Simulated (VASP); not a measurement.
# InP in VASP: notebook

Runs on InP. Level: PBE+D3(BJ). Tasks: single point.

Program: VASP 6.6.1. These are calculated values, not measurements. Logs are shortened: lines on timing, memory, paths and dates and some standing lists are left out, and cuts for length are marked.

### 1 The cell of the first run

The cell holds a slab with vacuum, 4 atoms: a = 4.202 Å, b = 4.202 Å, c = 18.508 Å, α = 90.00°, β = 90.00°, γ = 120.00°.

The cell was built by a generator and needn't be a form met in nature.

### 2 Single point, PBE+D3(BJ)

Contents of INCAR:

```
SYSTEM = InP
PREC = Accurate
ENCUT = 520
EDIFF = 1E-7
ISMEAR = 0
SIGMA = 0.05
LREAL = .False.
LASPH = .True.
NELM = 100
ALGO = Fast
ISIF = 2
LWAVE = .False.
LCHARG = .False.
LDIPOL = .True.
IDIPOL = 3
DIPOL = 0.5 0.5 0.371
GGA = PE
IVDW = 12
NBANDS = 26
```

Contents of KPOINTS:

```
Automatic mesh
0
Gamma
  9 9 1
  0 0 0
```

Contents of POSCAR:

```
InP
1.0
    4.2024829109      0.0000000000      0.0000000000
   -2.1012414555      3.6394569599      0.0000000000
    0.0000000000      0.0000000000     18.5080513898
In P
2 2
Direct
    0.3333333333      0.6666666667      0.2703702075
    0.4444444444      0.5555555556      0.4991368997
    0.6666666667      0.3333333333      0.2431374273
    0.7777777778      0.2222222222      0.4719041195
```

Potentials or basis: VASP PAW PBE potentials, release 64 (In_d, P).

The run is started by

```sh
$ cat potpaw_PBE.64/In_d/POTCAR potpaw_PBE.64/P/POTCAR > POTCAR
$ mpirun -np 1 vasp_std > vasp.out
```

OUTCAR:

```text
SYSTEM = InP
   PREC = Accurate
   ENCUT = 520
   EDIFF = 1E-7
   ISMEAR = 0
   LREAL = .False.
   LASPH = .True.
   NELM = 100
   ISIF = 2
   GGA = PE
   IVDW = 12
 IVDW          = 12

 ion  position               nearest neighbor table
   1  0.333  0.667  0.270-   3 2.48   3 2.48   3 2.48
   2  0.444  0.556  0.499-   4 2.48   4 2.48   4 2.48
   3  0.667  0.333  0.243-   1 2.48   1 2.48   1 2.48
   4  0.778  0.222  0.472-   2 2.48   2 2.48   2 2.48

  LATTYP: Found a hexagonal cell.
 ALAT       =     4.2024829109
 C/A-ratio  =     4.4040753484

  Lattice vectors:

 A1 = (   4.2024829109,   0.0000000000,   0.0000000000)
 A2 = (  -2.1012414555,   3.6394569599,   0.0000000000)
 A3 = (   0.0000000000,   0.0000000000,  18.5080513898)

Analysis of symmetry for initial positions (statically):
=====================================================================
 Subroutine PRICEL returns:
 Original cell was already a primitive cell.

 Routine SETGRP: Setting up the symmetry group for a
 hexagonal supercell.

 Subroutine GETGRP returns: Found  2 space group operations
 (whereof  2 operations were pure point group operations)
 out of a pool of 24 trial point group operations.

The static configuration has the point symmetry C_1h.

Analysis of symmetry for dynamics (positions and initial velocities):
=====================================================================
 Subroutine PRICEL returns:
 Original cell was already a primitive cell.

 Routine SETGRP: Setting up the symmetry group for a
 hexagonal supercell.

 Subroutine GETGRP returns: Found  2 space group operations
 (whereof  2 operations were pure point group operations)
 out of a pool of 24 trial point group operations.

The dynamic configuration has the point symmetry C_1h.

 Subroutine INISYM returns: Found  2 space group operations
 (whereof  2 operations are pure point group operations),
 and found     1 'primitive' translations

----------------------------------------------------------------------------------------

                                     Primitive cell

  volume of cell :     283.0761

  direct lattice vectors                    reciprocal lattice vectors
     4.202482911  0.000000000  0.000000000     0.237954567  0.137383133  0.000000000
    -2.101241455  3.639456960  0.000000000     0.000000000  0.274766266  0.000000000
     0.000000000  0.000000000 18.508051390     0.000000000  0.000000000  0.054030539

  length of vectors
     4.202482911  4.202482911 18.508051390     0.274766266  0.274766266  0.054030539

  position of ions in fractional coordinates (direct lattice)
     0.333333333  0.666666667  0.270370208
     0.444444444  0.555555556  0.499136900
     0.666666667  0.333333333  0.243137427
     0.777777778  0.222222222  0.471904120

  ion indices of the primitive-cell ions
   primitive index   ion index
                 1           1
                 2           2
                 3           3
                 4           4

----------------------------------------------------------------------------------------

 KPOINTS: Automatic mesh

Automatic generation of k-mesh.
 Grid dimensions read from file:
 generate k-points for:    9    9    1

 Generating k-lattice:

  Cartesian coordinates                     Fractional coordinates (reciprocal lattice)
     0.026439396  0.015264793  0.000000000     0.111111111  0.000000000  0.000000000
     0.000000000  0.030529585  0.000000000     0.000000000  0.111111111  0.000000000
     0.000000000  0.000000000  0.054030539     0.000000000  0.000000000  1.000000000

  Length of vectors
     0.030529585  0.030529585  0.054030539

  Shift w.r.t. Gamma in fractional coordinates (k-lattice)
     0.000000000  0.000000000  0.000000000

 Subroutine IBZKPT returns following result:
 ===========================================

 Found     25 irreducible k-points:

 Following reciprocal coordinates:
            Coordinates               Weight
  0.000000  0.000000  0.000000      1.000000
  0.111111  0.000000  0.000000      4.000000
 -0.111111  0.111111  0.000000      2.000000
  0.222222  0.000000  0.000000      4.000000
 -0.222222  0.222222  0.000000      2.000000
  0.333333  0.000000  0.000000      4.000000
[... 16 lines left out ...]
 -0.222222 -0.444444  0.000000      4.000000
  0.444444  0.333333  0.000000      4.000000
   k-points           NKPTS =     25   k-points in BZ     NKDIM =     25   number of bands    NBANDS=     26
   number of dos      NEDOS =    301   number of ions     NIONS =      4
   total plane-waves  NPLWV = 143360
   dimension x,y,z NGX =    32 NGY =   32 NGZ =  140
   dimension x,y,z NGXF=    64 NGYF=   64 NGZF=  280
   ions per type =               2   2
   NGX,Y,Z   is equivalent  to a cutoff of  12.66, 12.66, 12.58 a.u.
   NGXF,Y,Z  is equivalent  to a cutoff of  25.32, 25.32, 25.15 a.u.
 SYSTEM =  InP
   PREC   = accura    normal or accurate (medium, high low for compatibility)
   ISTART =      0    job   : 0-new  1-cont  2-samecut
   ICHARG =      2    charge: 1-file 2-atom 10-const
   ISPIN  =      1    spin polarized calculation?
   LNONCOLLINEAR =      F non collinear calculations
   LSORBIT =      F    spin-orbit coupling
   LASPH  =      T    aspherical Exc in radial PAW
   ENCUT  =  520.0 eV  38.22 Ry    6.18 a.u.   7.81  7.81 34.41*2*pi/ulx,y,z
   NELM   =    100;   NELMIN=  2; NELMDL= -5     # of ELM steps
   EDIFF  = 0.1E-06   stopping-criterion for ELM
   LREAL  =      F    real-space projection
   EDIFFG = 0.1E-05   stopping-criterion for IOM
   NSW    =      0    number of steps for IOM
   IBRION =     -1    ionic relax: 0-MD 1-quasi-New 2-CG
   NFREE  =      0    steps in history (QN), initial steepest desc. (CG)
   ISIF   =      2    stress and relaxation
   ISYM   =      2    0-nonsym 1-usesym 2-fastsym
   POTIM  = 0.5000    time-step for ionic-motion
   TEBEG  =    0.0;   TEEND  =   0.0 temperature during run
   PSTRESS=    0.0 pullay stress
   NELECT =      36.0000    total number of electrons
   NUPDOWN=      -1.0000    fix difference up-down
   EMIN   =  10.00;   EMAX   =-10.00  energy-range for DOS
   EFERMI =   0.00;   METHOD = LEGACY
   ISMEAR =     0;   SIGMA  =   0.05  broadening in eV -4-tet -1-fermi 0-gaus
   EFERMI_NEDOS =   21; number of points for ismear=-14 and -15
   IALGO  =     68    algorithm
   IMIX   =      4    mixing-type and parameters
     AMIX     =   0.40;   BMIX     =  1.00
     AMIX_MAG =   1.60;   BMIX_MAG =  1.00
  volume/ion in A,a.u.               =      70.77       477.57
  Fermi-wavevector in a.u.,A,eV,Ry     =   0.823268  1.555751  9.221624  0.677770
  Thomas-Fermi vector in A             =   1.934749
   LORBIT       =      0    0 simple, 1 ext, 2 COOP (PROOUT), +10 PAW based schemes
   GGA     = PE    functional components
   LHFCALC =     F    Hartree Fock is set to
   AEXX    =    0.0000 exact exchange contribution
   IVDW    =    12    specifies the selected vdW correction
   LEPSILON=     F    determine dielectric tensor
   LRPA    =     F    only Hartree local field effects (RPA)
 non-spin polarized calculation
 RMM-DIIS sequential band-by-band and
 Gauss-broadening in eV      SIGMA  =   0.05
  energy-cutoff  :      520.00
  volume of cell :      283.08
 maximum number of plane-waves:      7659
   NGX = 15   NGY = 15   NGZ = 69

 number of electron      36.0000001 magnetization

 dipolmoment           0.000000      0.000000     -0.158283 electrons x Angstroem

 Free energy of the ion-electron system (eV)
  ---------------------------------------------------
  ext. energy  EPLUGINS =         0.00000000
  ---------------------------------------------------
  free energy    TOTEN  =       -15.05576743 eV

  energy without entropy =      -15.05575925  energy(sigma->0) =      -15.05576334

 E-fermi :  -1.0106     XC(G=0):  -4.1849

 val. band max:       -1.1236005419   @ k =   0.3333   0.3333   0.0000
 cond. band min:      -0.9048117661   @ k =   0.0000   0.0000   0.0000
 fundamental gap:      0.2187887758
 Fermi energy:        -1.0105710293

 k-point     1 :       0.0000    0.0000    0.0000
  band No.  band energies     occupation
      1     -16.1730      2.00000
      2     -16.0352      2.00000
      3     -16.0330      2.00000
      4     -15.9362      2.00000
      5     -15.9325      2.00000
      6     -15.2938      2.00000
[... 18 lines left out ...]
     25       3.7889      0.00000
     26       4.1306      0.00000

 k-point     2 :       0.1111    0.0000    0.0000
  band No.  band energies     occupation
      1     -16.1685      2.00000
      2     -16.0383      2.00000
      3     -16.0273      2.00000
      4     -15.9367      2.00000
      5     -15.9321      2.00000
      6     -15.2890      2.00000
[... 18 lines left out ...]
     25       3.6581      0.00000
     26       4.2001      0.00000

 k-point     3 :      -0.1111    0.1111    0.0000
  band No.  band energies     occupation
      1     -16.1681      2.00000
      2     -16.0370      2.00000
      3     -16.0289      2.00000
      4     -15.9387      2.00000
      5     -15.9300      2.00000
      6     -15.2889      2.00000
[... 18 lines left out ...]
     25       3.6924      0.00000
     26       4.1832      0.00000

 k-point     4 :       0.2222    0.0000    0.0000
  band No.  band energies     occupation
      1     -16.1621      2.00000
      2     -16.0429      2.00000
      3     -16.0138      2.00000
      4     -15.9424      2.00000
      5     -15.9239      2.00000
      6     -15.2814      2.00000
[... 18 lines left out ...]
     25       4.1224      0.00000
     26       4.3174      0.00000
[... 496 lines left out ...]
      1     -16.1496      2.00000
      2     -16.0427      2.00000
      3     -16.0024      2.00000
      4     -15.9473      2.00000
      5     -15.9071      2.00000
      6     -15.2663      2.00000
[... 18 lines left out ...]
     25       4.8998      0.00000
     26       5.4804      0.00000

 k-point    23 :      -0.2222   -0.4444    0.0000
  band No.  band energies     occupation
      1     -16.1491      2.00000
      2     -16.0425      2.00000
      3     -16.0030      2.00000
      4     -15.9482      2.00000
      5     -15.9064      2.00000
      6     -15.2662      2.00000
[... 18 lines left out ...]
     25       4.8784      0.00000
     26       5.5765      0.00000

 k-point    24 :       0.4444    0.3333    0.0000
  band No.  band energies     occupation
      1     -16.1478      2.00000
      2     -16.0434      2.00000
      3     -16.0032      2.00000
      4     -15.9492      2.00000
      5     -15.9054      2.00000
      6     -15.2661      2.00000
[... 18 lines left out ...]
     25       4.9200      0.00000
     26       5.4336      0.00000

 [... further k-points ...]

------------------------ aborting loop because EDIFF is reached ----------------------------------------

 vacuum level on the upper side and lower side of the slab       (xc-potential included)        -0.988         0.841

 Edisp (eV)   -0.71633

 E8    (eV) :    -0.3282

  FORCE on cell =-STRESS in cart. coord.  units (eV):
  Direction    XX          YY          ZZ          XY          YZ          ZX
  --------------------------------------------------------------------------------------
  -------------------------------------------------------------------------------------
  Total      -0.17876    -0.25627    -0.04841    -0.06712    -0.16425     0.28449
  in kB      -1.01175    -1.45044    -0.27397    -0.37991    -0.92962     1.61016
  external pressure =       -0.91 kB  Pullay stress =        0.00 kB

 VOLUME and BASIS-vectors are now :
 -----------------------------------------------------------------------------
  energy-cutoff  :      520.00
  volume of cell :      283.08
      direct lattice vectors                 reciprocal lattice vectors
     4.202482911  0.000000000  0.000000000     0.237954567  0.137383133  0.000000000
    -2.101241455  3.639456960  0.000000000     0.000000000  0.274766266  0.000000000
     0.000000000  0.000000000 18.508051390     0.000000000  0.000000000  0.054030539

 POSITION                                       TOTAL-FORCE (eV/Angst)
 -----------------------------------------------------------------------------------
     -0.00000      2.42630      5.00403         0.005744     -0.003316      0.049534
      0.70041      2.02192      9.23805        -0.002354      0.001359      0.035022
      2.10124      1.21315      4.50000        -0.072521      0.041870     -0.035892
      2.80166      0.80877      8.73403         0.069131     -0.039913     -0.048664
 -----------------------------------------------------------------------------------
    total drift:                                0.000020     -0.000011      0.001182

  FREE ENERGIE OF THE ION-ELECTRON SYSTEM (eV)
  ---------------------------------------------------
  free  energy   TOTEN  =       -15.7720932203 eV

  energy  without entropy=      -15.7720850464  energy(sigma->0) =      -15.77208913

 vacuum level on the upper side and lower side of the slab         2.553         4.431
```

Wall time 6 min (1 thread of Intel Xeon Platinum 8488C (Sapphire Rapids), shared host); peak memory 0.47 GiB.

Results:

```yaml
Free_energy: -15.7721 eV
Largest_force: 0.093 eV/Å
Band_gap_on_the_k_mesh: 0.22 eV, indirect (least direct gap 0.46 eV)
Dispersion_energy_per_atom: -0.179 eV
```

Forces on the atoms (eV/Å):
```
In   0.006 -0.003  0.050
In  -0.002  0.001  0.035
P   -0.073  0.042 -0.036
P    0.069 -0.040 -0.049
```

Caveat: spin-orbit coupling is left out, which moves the levels of the heavy elements.

### 3 Single point, PBE+D3(BJ)

Contents of INCAR:

```
  PREC = Accurate
  ENCUT = 520
  EDIFF = 1E-6
  ISMEAR = 0
  SIGMA = 0.05
  LREAL = False
  LASPH = True
  NELM = 100
  ALGO = Normal
  ISIF = 2
  LWAVE = False
  LCHARG = False
  LDIPOL = True
  IDIPOL = 3
  DIPOL = 0.5 0.5 0.378
  GGA = PE
  IVDW = 12
  NBANDS = 26
```

Contents of KPOINTS:

```
Automatic mesh
0
Gamma
  9 9 1
```

Contents of POSCAR:

```
InP
1.0
    4.2024829109      0.0000000000      0.0000000000
   -2.1012414555      3.6394569599      0.0000000000
    0.0000000000      0.0000000000     18.5080513898
In P
2 2
Direct
    0.3333333333      0.6666666667      0.2703702075
    0.3333333333      0.6666666667      0.5126445345
    0.6666666667      0.3333333333      0.2431374273
    0.6666666667      0.3333333333      0.4854117544
```

Potentials or basis: VASP PAW PBE potentials, release 64 (In_d, P).

The run is started by

```sh
$ cat potpaw_PBE.64/In_d/POTCAR potpaw_PBE.64/P/POTCAR > POTCAR
$ mpirun -np 1 vasp_std > vasp.out
```

OUTCAR:

```text
PREC = Accurate
   ENCUT = 520
   EDIFF = 1E-6
   ISMEAR = 0
   LREAL = False
   LASPH = True
   NELM = 100
   ISIF = 2
   GGA = PE
   IVDW = 12
 IVDW          = 12

 ion  position               nearest neighbor table
   1  0.333  0.667  0.270-   3 2.48   3 2.48   3 2.48
   2  0.333  0.667  0.513-   4 2.48   4 2.48   4 2.48
   3  0.667  0.333  0.243-   1 2.48   1 2.48   1 2.48
   4  0.667  0.333  0.485-   2 2.48   2 2.48   2 2.48

  LATTYP: Found a hexagonal cell.
 ALAT       =     4.2024829109
 C/A-ratio  =     4.4040753484

  Lattice vectors:

[... 539 lines left out ...]
  -------------------------------------------------------------------------------------
  Total      -0.24821    -0.24821    -0.03710     0.00000     0.00000    -0.00000
  in kB      -1.40485    -1.40485    -0.21000     0.00000     0.00000    -0.00000
  external pressure =       -1.01 kB  Pullay stress =        0.00 kB

 VOLUME and BASIS-vectors are now :
 -----------------------------------------------------------------------------
  energy-cutoff  :      520.00
  volume of cell :      283.08
      direct lattice vectors                 reciprocal lattice vectors
     4.202482911  0.000000000  0.000000000     0.237954567  0.137383133  0.000000000
    -2.101241455  3.639456960  0.000000000     0.000000000  0.274766266  0.000000000
     0.000000000  0.000000000 18.508051390     0.000000000  0.000000000  0.054030539

 POSITION                                       TOTAL-FORCE (eV/Angst)
 -----------------------------------------------------------------------------------
     -0.00000      2.42630      5.00403         0.000000     -0.000000      0.031551
     -0.00000      2.42630      9.48805         0.000000     -0.000000      0.032418
      2.10124      1.21315      4.50000        -0.000000      0.000000     -0.023323
      2.10124      1.21315      8.98403        -0.000000      0.000000     -0.040646
 -----------------------------------------------------------------------------------
    total drift:                               -0.000001      0.000001      0.000288

  FREE ENERGIE OF THE ION-ELECTRON SYSTEM (eV)
  ---------------------------------------------------
  free  energy   TOTEN  =       -15.7398766946 eV

  energy  without entropy=      -15.7398027163  energy(sigma->0) =      -15.73983971

 vacuum level on the upper side and lower side of the slab         2.580         4.495
```

Run time: 83 s. Hardware: 1 thread of Intel Xeon Platinum 8488C (Sapphire Rapids), shared host; peak memory 0.39 GiB.

Results:

* Free energy: -15.7399 eV
* Largest force: 0.041 eV/Å
* Band gap on the k mesh: 0.16 eV, indirect (least direct gap 0.40 eV)
* Dispersion energy per atom: -0.172 eV

Forces on the atoms (eV/Å):
```
In   0.000  0.000  0.032
In   0.000  0.000  0.032
P    0.000  0.000 -0.023
P    0.000  0.000 -0.041
```

Levels at points of the mesh, in eV from the valence-band top:
| k point | band 14 | band 15 | band 16 | band 17 | band 18 | band 19 | band 20 | band 21 | band 22 | band 23 |
| --- | --- | --- | --- | --- | --- | --- | --- | --- | --- | --- |
| (0.00, 0.00, 0.00) | -1.96 | -1.17 | -1.17 | -0.24 | -0.24 | 0.16 | 1.10 | 2.57 | 3.99 | 3.99 |

Caveat: spin-orbit coupling is left out, which moves the levels of the heavy elements.
